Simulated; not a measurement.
AlHO2 — coordination and O-17 quadrupole coupling

Cell: a COD entry whose atoms were relaxed with PBE, the cell held.

Space group Pnma (No. 62); a = 9.3900, b = 2.8330, c = 4.3740 Å.

| site | Wyckoff | site symmetry | x | y | z |
| --- | --- | --- | --- | --- | --- |
| Al | 4c | .m. | 0.8575 | 0.2500 | 0.0500 |
| H | 4c | .m. | 0.0934 | 0.2500 | 0.4157 |
| O9 | 4c | .m. | 0.1962 | 0.2500 | 0.7000 |
| O13 | 4c | .m. | 0.0552 | 0.2500 | 0.1979 |

One atom of each set is listed.

Level of theory: DFT, r2SCAN, plane waves and PAW (field gradients read without the response of the frozen cores, which leaves them typically 4 to 6 % off), scalar-relativistic, 500 eV cutoff, Γ-centred 3×8×6 k-points, Fermi–Dirac smearing 0.02 eV.

Q(O-17) = -25.58 mb.

Question: Order the O environments from the weakest to the strongest quadrupole coupling.
A. O9: 3 Al at 1.86–1.87 Å; also 3 H at 1.57–2.61 Å
B. O13: 1 H at 1.02 Å, 3 Al at 1.96–1.97 Å; also 1 Al at 3.05 Å

Answer: A (1.71 MHz, η = 0.56), B (5.05 MHz, η = 0.12).

At O9 V_zz stands upright on the plane through its three neighbours (within 5°). At O13 V_zz points along its shortest bond, to H (within 4°). Like point charges on the first shell alone (each adding as 1/d³) would give the same order.

The largest force is 0.4 eV/Å, so the atoms aren't at the calculated equilibrium and relaxing them would move these values.

The run behind this (16 atoms in its input) needed 35 s (wall time) on one thread of Intel Xeon Platinum 8259CL (Skylake/Cascade Lake), with a peak memory of 0.75 GiB. The command was `dft run input.yaml --threads 1 --pin off --max-ram 3072MiB --backend cpu --events-out ev --progress --plain --runs-dir out`. The host was shared with other jobs. The program was a development build.
